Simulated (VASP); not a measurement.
Crystal: Ti3SiPd.

```
Ti Si Pd
1.0
     4.23444    0.00000    0.00000
     0.00000    4.23444    0.00000
     0.00000    0.00000    4.23444
Ti Si Pd
3 1 1
Direct
  0.50000 0.00000 0.00000
  0.00000 0.00000 0.50000
  0.00000 0.50000 0.00000
  0.50000 0.50000 0.50000
  0.00000 0.00000 0.00000
```

The cell was built by a generator and needn't be a form met in nature.

* Program: VASP 6.6.1
* Task: relaxation of cell and atoms
* Functional: PBE
* Potentials or basis: VASP PAW PBE potentials, release 64 (Ti_sv, Si, Pd)
* Cutoff: 520 eV
* k mesh: 4 × 4 × 4
* Occupations: gaussian, width 0.15 eV
* Spin: no spin polarisation

At the start: pressure 56.5 GPa; volume 15.19 Å³/atom.

Where does the relaxation end?

Over 10 steps the energy falls by 759.2 meV/atom and the volume is 20.85 Å³/atom (+37.3 %); space group Pm-3m (No. 221, to 0.05 Å).

Step by step:
| step | energy change (eV) | largest force (eV/Å) | pressure (GPa) | volume (Å³) |
| --- | --- | --- | --- | --- |
| 1 | 0.0000 | 0.0000 | 56.49 | 75.93 |
| 2 | 39.1007 | 0.0000 | -49.82 | 151.26 |
| 3 | 253.1355 | 0.0000 | 145.84 | 99.33 |
| 4 | 71.6175 | 0.0000 | -10.31 | 131.84 |
| 5 | 112.3837 | 0.0000 | 30.20 | 128.15 |
| 6 | 7.6478 | 0.0000 | -13.43 | 130.52 |
| 7 | -3.3298 | 0.0000 | 10.32 | 94.95 |
| 8 | -3.5321 | 0.0000 | 9.44 | 95.86 |
| 9 | -3.7297 | 0.0000 | -2.56 | 106.87 |
| 10 | -3.7961 | 0.0000 | -0.27 | 104.24 |

Final structure:
```xyz
5
Lattice="4.7063 0.0000 0.0000 0.0000 4.7063 0.0000 0.0000 0.0000 4.7063" Properties=species:S:1:pos:R:3 pbc="T T T"
Ti    2.3532    0.0000    0.0000
Ti    0.0000    0.0000    2.3532
Ti    0.0000    2.3532    0.0000
Si    2.3532    2.3532    2.3532
Pd    0.0000    0.0000    0.0000
```

Caveat: the k mesh is coarse (spacing up to 0.37 Å⁻¹), so the values aren't converged; the volume moved by over 15 % at a fixed basis, so the end points are rough.

The PBE cell relaxation behind this (5 atoms in its input) needed 4.2 min on one MPI rank of Intel Xeon 6975P-C (Granite Rapids). The command was `mpirun -np 1 vasp_std > vasp.out`. The host was shared with other jobs, which can slow a run.
